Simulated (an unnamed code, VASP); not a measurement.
**Mn in VASP and in the unnamed code**

```
CELL_PARAMETERS angstrom
2.45115 0.00000 0.00000
-1.22557 2.12276 0.00000
0.00000 0.00000 3.96562
ATOMIC_POSITIONS crystal
Mn 0.00000 0.00000 0.00000
Mn 0.33333 0.66667 0.50000
```

The cell was built by a generator and needn't be a form met in nature.

Alike in both runs: task relaxation of cell and atoms; functional PBEsol; k mesh 21 × 21 × 10; occupations gaussian, width 0.1 eV; no spin polarisation.

|  | VASP | unnamed code |
| --- | --- | --- |
| version | VASP 6.6.1 | unnamed code |
| potentials or method | VASP PAW PBE potentials, release 64 (Mn_pv) | scalar-relativistic, plane waves, PAW |
| plane-wave cutoff (eV) | 600 | 420 |
| valence electrons in the cell | 26 | 30 |

VASP gave:

| Property | Result |
| --- | --- |
| gap on the k mesh at the Fermi level, each at its own relaxed structure (eV) | none |
| relaxed volume (Å³/atom) | 10.32 |
| relaxed cell length with the largest relative difference (Å) | 3.964 |

Task: Estimate the unnamed code's values.

Result: gap on the k mesh at the Fermi level, each at its own relaxed structure (eV): none; relaxed volume (Å³/atom): 10.32; relaxed cell length with the largest relative difference (Å): 3.965.

A gap of «none» marks a metal or a gap that the smearing closes. The two sets of potentials don't hold the same shells in valence.

Caveats: the PAW data sets were made with another functional, which shifts forces and pressure a little (VASP); the run has no spin polarisation. Spin polarisation is off, so any magnetic state and its effect on volume and gap are missing.

How long it took:

|  | VASP | unnamed code |
| --- | --- | --- |
| wall time | not given | 14 s |
| run on | 1 core | 2 threads |
| processor | AMD EPYC 9R45 (Zen 5) | Arm Neoverse V2 |
| launch command | `mpirun -np 1 vasp_std > vasp.out` | `dft run input.yaml --threads 2 --pin off --max-ram 4096MiB --backend cpu --events-out ev --progress --plain --runs-dir out` |

Each run was timed once on a host shared with other jobs, which can slow it. The unnamed code's time covers its whole relaxation, of 4 steps. The unnamed code was a development build. These times show the scale of the cost.
